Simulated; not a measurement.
An input:

```yaml
crystal:
  lattice:
    - [3.5561452287, -2.1274589715, 0.0]
    - [3.5561452287, 2.1274589715, 0.0]
    - [0.0, 0.0, 8.7699810166]
  atoms:
    - { symbol: Br, position: [0.8608174711, 0.1391825289, 0.1157818195] }
    - { symbol: Br, position: [0.6391825289, 0.3608174711, 0.6157818195] }
    - { symbol: Br, position: [0.1391825289, 0.8608174711, 0.8842181805] }
    - { symbol: Br, position: [0.3608174711, 0.6391825289, 0.3842181805] }
hamiltonian:
  xc: r2scan
  pseudopotentials:
    kind: paw
    paw:
      Br: "pseudopotentials/Br.paw"
basis:
  ecutwfc: 500
  fft_grid_basis: typed
kpoints:
  mp_grid: { grid: [9, 9, 4], shift: [0, 0, 0] }
magnetization:
  spin_polarized: false
scf:
  occupations: { method: fermi_dirac, width: 0.6 }
  lower_state_search: "off"
output:
  stress: true
```

and its output:

```
band count auto-derived: 25 (N_el = 28.0; filled up to band 14; 18 by the electrons, moments and atoms)
Engine: dft, aarch64-unknown-linux-gnu
Pseudopotentials: kind: paw
Pseudopotential: Br, paw, valence charge 7, recommended cutoff 500 eV (meta_gga) 
Functional definition: r2SCAN
  parameter k0 = 0.174
  parameter k1 = 0.065
  parameter a1 = 4.9479
  exchange = r2scan_x(k0 = k0, k1 = k1, a1 = a1)
  correlation = r2scan_c
Crystal: 4 atoms, lattice volume = 132.700 Å³
Basis set: ecut = 500 eV, 3373 PW (Γ), exchange–correlation on 128×128×256 points (64 copies of the dense FFT grid, shifted against one another)
Bands: 25, of which v1, the nominal top of the filled ones, is band 14 counted from 1 (13 counted from 0)
Symmetry: 8 space group operations
Space group: Cmce (ITA 64), of the structure as read, at distance tolerance 5.1e-5 Å
k-points: 75 of 324
Non-local potential: Br, projectors of the file, l = 0: 2, l = 1: 2, l = 2: 2
PAW form: soft (Blöchl's): semilocal exchange-correlation on the pseudo side does not see the compensation charge
PAW frozen core: Br, regenerated for the run's functional (the file was generated under x = pbe(κ = 0.804, μ = 0.2195149727645171), c = pbe(β = 0.06672455060314922))
PAW one-centre angular grid: Br, 302 points (default); XC on 160 Gauss nodes
Initial density: superposition of atomic densities (neutral atoms: chi_scale 0, normalization atom), corrected by the library's trained network
Initial wavefunctions: pseudopotential atomic-orbital guess
Functional: x = r2scan, c = r2scan; τ floored in thin density (d = 2e-4 eV/Å³)
SCF iter   1: F=-11172.054544 eV  HF=-11172.058525 eV  |F-HF|=3.98e-3  |Δ(HF+E_count)|=         —  Δρ=5.91e-3  dr2=3.15e-2  dr2_τ=2.15e-2  ethr=1.77e-3  ⟨swp⟩=6.2  Hψ=10069  notcnv=0
SCF iter   2: F=-11172.059046 eV  HF=-11172.061472 eV  |F-HF|=2.43e-3  |Δ(HF+E_count)|=   2.95e-3  Δρ=2.89e-3  dr2=7.59e-3  dr2_τ=1.17e-4  ethr=1.13e-4  ⟨swp⟩=2.2  Hψ=3864  notcnv=0
SCF iter   3: F=-11172.059986 eV  HF=-11172.059985 eV  |F-HF|=8.13e-7  |Δ(HF+E_count)|=   1.49e-3  Δρ=1.96e-4  dr2=6.02e-5  dr2_τ=4.25e-6  ethr=2.71e-5  ⟨swp⟩=2.0  Hψ=3234  notcnv=0
SCF iter   4: F=-11172.059999 eV  HF=-11172.060002 eV  |F-HF|=2.97e-6  |Δ(HF+E_count)|=   1.69e-5  Δρ=6.83e-5  dr2=8.79e-6  dr2_τ=6.79e-7  ethr=2.15e-7  ⟨swp⟩=2.0  Hψ=2979  notcnv=0
SCF iter   5: F=-11172.060003 eV  HF=-11172.060002 eV  |F-HF|=4.58e-7  |Δ(HF+E_count)|=   1.11e-7  Δρ=1.80e-5  dr2=4.42e-7  dr2_τ=1.87e-8  ethr=3.14e-8  ⟨swp⟩=2.0  Hψ=2646  notcnv=0
SCF iter   6: F=-11172.060003 eV  HF=-11172.060003 eV  |F-HF|=1.45e-8  |Δ(HF+E_count)|=   5.10e-7  Δρ=3.20e-6  dr2=1.54e-8  dr2_τ=1.81e-9  ethr=3.57e-10  ⟨swp⟩=5.0  Hψ=6726  notcnv=0
SCF 1 converged in 6 iterations: F = -11172.060003 eV  dr2 = 1.54e-8
SCF converged after 6 iterations
Free energy (F): -11172.060003 eV
Harris-Foulkes:  -11172.060003 eV  (|F-HF|=1.45e-8)
Internal energy: -11170.088943 eV  (E = F + TS)
E sigma→0 (E₀):  -11171.074473 eV
Entropy (-TS):   -1.971060 eV (-492.765 meV/atom)
Fermi energy:    2.551973 eV
--- Per-component energies (eV) ---
  E_band       = -120.060482
  E_kinetic    = 530.386843
  E_local      = -927.733579  (includes V_loc(G=0)·N_el)
  E_nonlocal   = 280.053434
  E_hartree    = 234.073587
  E_xc         = -996.082738
  E_vxc        = -449.672105  (∫ρ·V_xc dr)
  E_paw        = -9082.373959  (= ΣΔE_a)
  E_vpaw       = -44.360580  (= ΣTr[D̂ρ^β])
  E_aug_tail   = -0.000000  (compensation charges beyond the density's cutoff)
  E_vtau       = 23.119098  (kinetic-family band-sum trace: ∫τ·v_τ [+ j·A + Jᵃ·Aᵃ] dr)
  E_ewald      = -1207.779756
  E_core_change = -0.632775  (= ΣΔE_core)
  E_smearing   = -1.971060  (= −TS)
  E_closure    = 0.000000  (closes the sum)
  Σ components = -11172.060003   (vs F -11172.060003, Δ=0.00e0)
--- Stress (GPa, compression-positive) ---
       -0.172404       0.000000       0.000000
        0.000000       2.014951       0.000000
        0.000000       0.000000       5.155388
  P = ⅓ Tr σ = 2.3326 GPa (23.326 kbar)
```

Command:

```sh
dft run input.yaml --threads 2 --pin off --max-ram 5120MiB --backend cpu --events-out ev --progress --plain --runs-dir out
```

On 2 threads of Arm Neoverse V2 (shared host) this took about 12 s of wall time and 23 s of CPU time, with 0.74 GiB at the peak.
